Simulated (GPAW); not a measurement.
Crystal: DyN.

```
Dy N
1.0
     2.96240    0.00000    0.00000
     0.00000    2.96240    0.00000
     0.00000    0.00000    2.96240
Dy N
1 1
Direct
  0.00000 0.00000 0.00000
  0.50000 0.50000 0.50000
```

The cell comes from a database or a generator and needn't be the stable form of this composition.

Base run:

| Item | Value |
| --- | --- |
| Program | GPAW 26.7.0 |
| Functional | PBE |
| Potentials or basis | GPAW PAW data sets (gpaw-data 1.2.1) |
| Cutoff | 600 eV |
| Basis | pw |
| k mesh | 6 × 6 × 6 |
| Occupations | gaussian, width 0.05 eV |
| Spin | collinear spin, ferromagnetic start |
| Starting moments | [5.0, 0.0] μB |
| Hubbard terms | Dy f U = 9 eV |

Its results: pressure 9.1 GPa; site moments Dy +4.51; N +0.07 μB.

Question: The run is repeated on the same cell with these changes: hubbard terms from Dy f U = 9 eV to Dy f U = 4 eV; fixed moment from none to 5 μB. What comes out?

Answer: Pressure 3.1 GPa; site moments Dy +4.73; N +0.09 μB.

Caveats: the cutoff is short for stress and forces, so pressures can be off by a GPa or more; one-centre terms of the f shell are cut off; the magnetic or orbital state may not be the lowest; the total moment is fixed, so each spin has its own Fermi level (some runs).

Cost: of two timed runs behind this (inputs of 2 atoms), the shorter took 74 s of wall time and the longer 1.8 min, on one thread of Intel Xeon at 2.5 GHz (Skylake/Cascade Lake). The hosts were shared with other jobs.
